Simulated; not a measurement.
Level of theory: DFT PBE, scalar-relativistic, plane waves, PAW. Settings: cutoff 420 eV, Γ-centred meshes spaced at most about 0.3 Å⁻¹, and about 0.25 Å⁻¹ or finer for metals (2π included), Gaussian smearing. No spin polarisation.

All energies are static (0 K, no zero-point motion).

Two forms of Zr3MoS were relaxed alike.

A.

```xyz
5
Lattice="4.7592 0.0000 0.0000 0.0000 4.7592 0.0000 0.0000 0.0000 4.7592" Properties=species:S:1:pos:R:3 pbc="T T T"
Zr    2.3796    2.3796    0.0000
Zr    0.0000    2.3796    2.3796
Zr    2.3796    0.0000    2.3796
Mo    0.0000    0.0000    0.0000
S     2.3796    2.3796    2.3796
```

B.

```xyz
5
Lattice="5.0138 0.0000 0.0000 0.0000 5.0138 0.0000 0.0000 0.0000 5.0138" Properties=species:S:1:pos:R:3 pbc="T T T"
Zr    2.5069    2.5069    0.0000
Zr    2.5069    0.0000    2.5069
Zr    0.0000    2.5069    2.5069
Mo    2.5069    2.5069    2.5069
S     0.0000    0.0000    0.0000
```

Question: Which placement of the atoms is lower in energy, and by how much?

Answer: A is lower, by 0.81 eV/atom. The two share one framework of sites and differ in which element sits where. A has the antiperovskite type, space group Pm-3m (No. 221), 21.6 Å³/atom and no gap on its mesh; B has the antiperovskite type, space group Pm-3m (No. 221), 25.2 Å³/atom and no gap. Counting Mo or Zr atoms around S (for each partner element, those within 1.25 times its shortest distance or 1.15 times the sum of covalent radii, where it is the nearest in units of that sum or under 1.3; the shortest distance is added where it exceeds 1.18 times the sum of covalent radii), A has S 6 and B has S 12 from 3.5 Å. The denser one is the lower, and pressure would at first widen the difference. Both come from invented guesses. The lowest form computed isn't among them: it has space group P4mm (No. 99), 20.3 Å³/atom and lies 0.52 eV/atom below the best shown.
